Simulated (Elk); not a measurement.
## Core levels through a slab: W (110), 3 layers

The slab, cut from the bcc crystal, was relaxed on PAW files and then solved with all electrons:

```yaml
crystal:
  lattice:
    - [2.75702, 0.00000, 0.00000]
    - [-0.91901, 2.59934, 0.00000]
    - [0.00000, 0.00000, 17.50220]
  atoms:
    - { symbol: W, position: [0.00000, 0.00000, 0.37528] }
    - { symbol: W, position: [0.50000, 0.50000, 0.50000] }
    - { symbol: W, position: [0.00000, 0.00000, 0.62472] }
```

Level of theory: DFT with PBE, scalar-relativistic, in Elk 11.2.3 (with local patches); a Γ-centred 11×11×1 k mesh, Fermi–Dirac smearing of 0.1 eV, R·Kmax = 7, lmax = 8, sphere radii W 2.45 bohr, no spin polarisation. all-electron APW+lo with Dirac cores.

Spin–orbit coupling is left out of the bands (the Dirac cores keep it), which matters for the heavy atoms. Elk's basis wasn't converged run by run.

Kohn–Sham W 4f7/2 levels count as depth below the Fermi level.

| atom | height (Å) | level (eV) | sphere charge (e) |
| --- | --- | --- | --- |
| W1 | 0.00 | 27.21 | 71.737 |
| W2 | 2.18 | 27.35 | 71.905 |

(1) What work function follows from the Coulomb potential in the vacuum?

(2) With half a 4f7/2 hole on the outer or on the middle atom of every cell, what is the shift of the outer atom?

Results:

(1) 5.32 eV.

(2) -0.33 eV (transition-state eigenvalues; 31.67 against 32.00 eV), where the ground-state levels alone give -0.13 eV. The difference, -0.20 eV, is the final state's part, for a whole layer of holes. The hole is shared by both spins, which puts the absolute values above those of a spin-polarised hole, and the one-sided hole has no dipole correction.

Cost: 4 timed runs behind this (inputs of 2 to 3 atoms) took 15 to 60 s of wall time each, on 2 threads of Arm Neoverse V1. Launch command: `OMP_NUM_THREADS=2 elk`. The hosts were shared with other jobs, which can slow a run.
